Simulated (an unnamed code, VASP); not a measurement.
**TiO: VASP beside the unnamed code**

Contents of POSCAR:

```
TiO
1.0
    3.0093900000      0.0000000000      0.0000000000
    0.0000000000      3.0093900000      0.0000000000
    0.0000000000      0.0000000000      3.6804200000
Ti O
1 1
Direct
    0.0000000000      0.0000000000      0.0000000000
    0.0000000000      0.0000000000      0.5000000000
```

Contents of INCAR.step1:

```
SYSTEM = TiO
PREC = Accurate
ENCUT = 520
EDIFF = 1E-5
ISMEAR = -1
SIGMA = 0.05
LREAL = .False.
LASPH = .True.
NELM = 100
ALGO = Normal
ISIF = 2
LWAVE = .True.
LCHARG = .False.
NBANDS = 16
GGA = PE
```

Contents of INCAR.step2:

```
SYSTEM = TiO
PREC = Accurate
ENCUT = 520
EDIFF = 1E-7
ISMEAR = -1
SIGMA = 0.05
LREAL = .False.
LASPH = .True.
NELM = 100
ALGO = Normal
ISIF = 2
LWAVE = .False.
LCHARG = .False.
GGA = PE
LHFCALC = .True.
HFSCREEN = 0.2
AEXX = 0.2
PRECFOCK = Fast
NBANDS = 16
ISTART = 1
```

Contents of KPOINTS:

```
Automatic mesh
0
Gamma
  5 5 4
  0 0 0
```

File input.yaml:

```yaml
crystal:
  lattice:
    - [3.00939, 0.0, 0.0]
    - [0.0, 3.00939, 0.0]
    - [0.0, 0.0, 3.68042]
  atoms:
    - { symbol: Ti, position: [0.0, 0.0, 0.0] }
    - { symbol: O, position: [0.0, 0.0, 0.5] }
hamiltonian:
  xc: { exchange: pbe, correlation: pbe, exx: { coeff: 0.2, omega: 0.2 } }
  pseudopotentials: { kind: paw }
kpoints:
  mp_grid: { grid: [5, 5, 4] }
scf:
  occupations: { method: fermi_dirac, width: 0.05 }
output:
  forces: true
  stress: true
  eigenvalues: true
```

The cell was built by a generator and needn't be a form met in nature.

Alike in both runs: task single point; functional HSE(alpha, omega); k mesh 5 × 5 × 4; occupations fermi-dirac, width 0.05 eV; no spin polarisation.

```csv
,VASP,unnamed code
version,VASP 6.6.1,unnamed code
potentials or method,"VASP PAW PBE potentials, release 64 (Ti_sv, O)",unnamed-code PAW
plane-wave cutoff (eV),520,420
valence electrons in the cell,18,18
```

|  | VASP | unnamed code | unnamed code less VASP |
| --- | --- | --- | --- |
| gap on the k mesh at the Fermi level (eV) | none | none | - |
| pressure (GPa) | -2.6 | -2.8 | -0.20 |
| largest component of the traceless stress (GPa) | 4.44 | 5.21 | +0.771 |

A gap of «none» marks a metal or a gap that the smearing closes.

Caveats: the k mesh is coarse (spacing up to 0.43 Å⁻¹), so the values aren't converged, least of all with exact exchange; the PAW data sets were made with another functional, which shifts forces and pressure a little (VASP); the PAW data sets come from PBE, with cores solved anew for the run's functional, which leaves a small shift of forces and pressure (unnamed code); the thresholds are loose for stress (unnamed code).

How long it took:

|  | VASP | unnamed code |
| --- | --- | --- |
| wall time | not given | 25 s |
| run on | 1 core | 1 thread |
| processor | AMD EPYC 9R45 (Zen 5) | Intel Xeon at 2.3 GHz |
| launch command | `mpirun -np 1 vasp_std > vasp.out` | `dft run input.yaml --threads 1 --pin off --max-ram 3584MiB --backend cpu --events-out ev --progress --plain --runs-dir out` |

Each time is that of a single run on a shared host, so it is rough. A run may also have computed things that aren't shown. The unnamed code was a development build. These times show the scale of the cost.
